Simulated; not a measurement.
## Phonon dispersion of Ca3SnO

All numbers below come from DFT PBE, scalar-relativistic, plane waves, PAW. Cutoff 420 eV, 8×8×8 k-points (Γ-centred), Fermi-Dirac smearing of 0.15 eV. No spin polarisation. Phonons by linear response, acoustic sum rule imposed.

The cell, relaxed at this level:
```
Ca Sn O
1.0
     4.84398    0.00000    0.00000
     0.00000    4.84398    0.00000
     0.00000    0.00000    4.84398
Ca Sn O
3 1 1
Direct
  0.50000 0.00000 0.50000
  0.50000 0.50000 0.00000
  0.00000 0.50000 0.50000
  0.00000 0.00000 0.00000
  0.50000 0.50000 0.50000
```

The cell was relaxed from a distorted copy of a database structure. In a metal, frequencies and elastic constants depend on the k mesh and the smearing, soft modes and shear constants most. Some empty bands missed the eigensolver's threshold. Spin–orbit coupling is left out, which matters for heavy elements. A semilocal functional can close a gap that the real compound has.

Force constants from linear response on a 2×2×2 q mesh.

Path: Γ–X–M–Γ–R–X | R–M. Only the points of the 2×2×2 mesh were computed; the rest is interpolation, which is rough on so few points. On the mesh no mode is imaginary. Distance along the path (Å⁻¹), then the branches (cm⁻¹, negative for imaginary):
```
0.000  0 0 0 117 117 117 149 149 149 238 238 238 277 277 277
0.162  31 31 44 117 117 124 149 150 150 237 237 238 277 277 293
0.324  58 58 80 117 117 142 147 153 153 233 233 236 278 278 327
0.486  77 77 100 114 114 146 160 160 163 227 227 232 278 278 358
0.649  86 86 106 110 110 146 163 163 173 224 224 229 279 279 371
0.811  86 86 99 116 121 127 162 162 191 204 222 249 277 286 364
0.973  84 88 94 105 129 132 160 160 185 214 214 270 274 301 348
1.135  77 89 94 96 143 146 157 158 168 201 230 271 285 316 330
1.297  73 90 94 94 154 155 155 156 156 193 237 270 291 322 322
1.526  76 88 96 97 142 142 152 155 178 207 224 272 281 322 323
1.756  60 75 96 117 125 135 142 153 189 206 225 261 276 314 315
1.985  32 43 65 118 120 127 143 150 157 229 235 244 277 292 292
2.214  0 0 0 117 117 117 149 149 149 238 238 238 277 277 277
2.495  43 43 77 119 119 135 137 157 157 228 228 250 290 290 291
2.776  74 74 96 108 114 114 174 174 184 206 206 280 307 307 309
3.057  80 86 86 97 99 99 164 164 208 208 210 308 320 320 323
3.338  70 70 70 98 98 98 155 155 213 213 213 321 329 329 329
3.567  75 83 85 97 98 98 157 164 205 211 214 311 320 322 328
3.796  87 89 96 97 103 116 157 190 190 203 209 289 300 304 337
4.026  85 88 98 109 120 133 142 184 193 200 215 260 284 286 359
4.255  86 86 106 110 110 146 163 163 173 224 224 229 279 279 371
4.336  70 73 73 98 98 98 155 156 212 212 214 320 327 329 329
4.498  71 88 88 96 99 99 154 167 204 204 221 307 317 327 327
4.660  72 93 95 95 117 117 154 182 189 189 230 285 304 324 324
4.822  73 90 94 94 143 143 154 168 168 192 236 271 293 322 322
```

The PBE phonon run behind this took 22 min of wall time on one thread of Arm Neoverse V1, with a peak memory of 1.4 GiB. The command was `dft run input.yaml --threads 1 --pin off --max-ram 2560MiB --backend cpu --events-out ev --progress --plain --runs-dir out`. The host was shared with other jobs. The program was a development build.
